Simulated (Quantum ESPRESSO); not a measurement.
Crystal: CuO.

```
Cu O
1.0
     2.83633    0.00000    0.00000
    -1.41816    2.45633    0.00000
     0.00000    0.00000    2.76811
Cu O
1 1
Direct
  0.00000 0.00000 0.00000
  0.66667 0.33333 0.50000
```

Measurements of this composition are mostly on another form, of space group No. 15.

Base run:

- Program: Quantum ESPRESSO 7.5
- Functional: LDA
- Potentials or basis: SSSP 1.3 efficiency PBE
- Cutoff: 748 eV
- Density cutoff: 5987 eV
- k mesh: 11 × 11 × 10
- Occupations: fermi-dirac, width 0.05 eV
- Spin: no spin polarisation
- Hubbard terms: Cu d U = 2 eV

Its results: band gap on the k mesh none (metal or under the smearing width); pressure -15.0 GPa.

Problem. The run is repeated on the same cell with these changes: hubbard terms from Cu d U = 2 eV to Cu d U = 3 eV. What comes out?

Solution. Band gap on the k mesh none (metal or under the smearing width); pressure -14.1 GPa.

Caveats: the potentials were made for another functional, which shifts forces and pressure; an odd number of electrons without spin polarisation forces a metal; a magnetic or distorted state may lie lower; the run has no spin polarisation; U without spin polarisation on a metal has little footing.

Cost: of two timed runs behind this (inputs of 2 atoms), the shorter took 63 s of wall time and the longer 65 s, on one thread of Intel Xeon Platinum 8259CL (Skylake/Cascade Lake). The hosts were shared with other jobs.
